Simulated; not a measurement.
**LiCd3Si2: reading a single point**

```
CELL_PARAMETERS angstrom
-0.24247 -0.08779 6.40640
6.63626 -0.00921 -0.25439
3.43169 5.31333 -3.40706
ATOMIC_POSITIONS crystal
Cd 0.49954 0.99871 0.49781
Cd 0.99380 0.00324 0.49979
Cd 0.00559 0.50767 0.49957
Cd 0.49910 0.49970 0.50305
Si 0.09595 0.23226 0.18672
Si 0.91020 0.77591 0.80381
Cd 0.40256 0.43367 0.79802
Si 0.60451 0.57253 0.20056
Si 0.01069 0.98913 0.01339
Cd 0.49792 0.99416 0.00199
Li 0.25407 0.50261 0.00524
Li 0.75453 0.49624 0.01012
```

Method: revPBE, no spin polarisation; PAW, plane waves to 420 eV, 4×3×4 (shifted by 0.5, 0, 0 steps) mesh, fermi-dirac occupations (width 0.1 eV), atoms fixed.

(1) Metal or insulator?

(2) Which atom feels the largest force, and which way?

(3) Is the cell too large or too small?

(4) How is the charge shared?

Origin: a cell with a point defect, so it need not be a known compound. Caveats: the k mesh is coarse if the cell is a metal; atoms or cell far from equilibrium; forces of this functional can be a tenth off on these datasets.

Results:

(1) It is a metal, with about 5.7 states/eV a cell as the mean within 0.25 eV of the Fermi level.

(2) The largest is on Cd7: 6.09 eV/Å, components (3.02, 5.25, 0.64). It makes 41° with the line to a nearest neighbour, Li12 at 2.15 Å, pointing towards it.

(3) The pressure is 23.6 GPa (compression positive), so with the atoms held at these fractions the cell would first expand; the forces are large, so a full relaxation may end otherwise. The principal stresses 13.3, 23.5, 33.9 GPa differ, so its shape would change too.

(4) Bader charges in e: Li +0.79, Cd -0.30 to +0.08, Si -0.43 to -0.21. In the mean Li gives up most and Si takes most.

The run behind this (12 atoms in its input) took 2.9 min of wall time on 2 threads of Arm Neoverse N1. Command: `dft run input.yaml --threads 2 --pin off --max-ram 2560MiB --backend cpu --events-out ev --progress --plain --runs-dir out`. The host was shared with other jobs. The program was a development build.
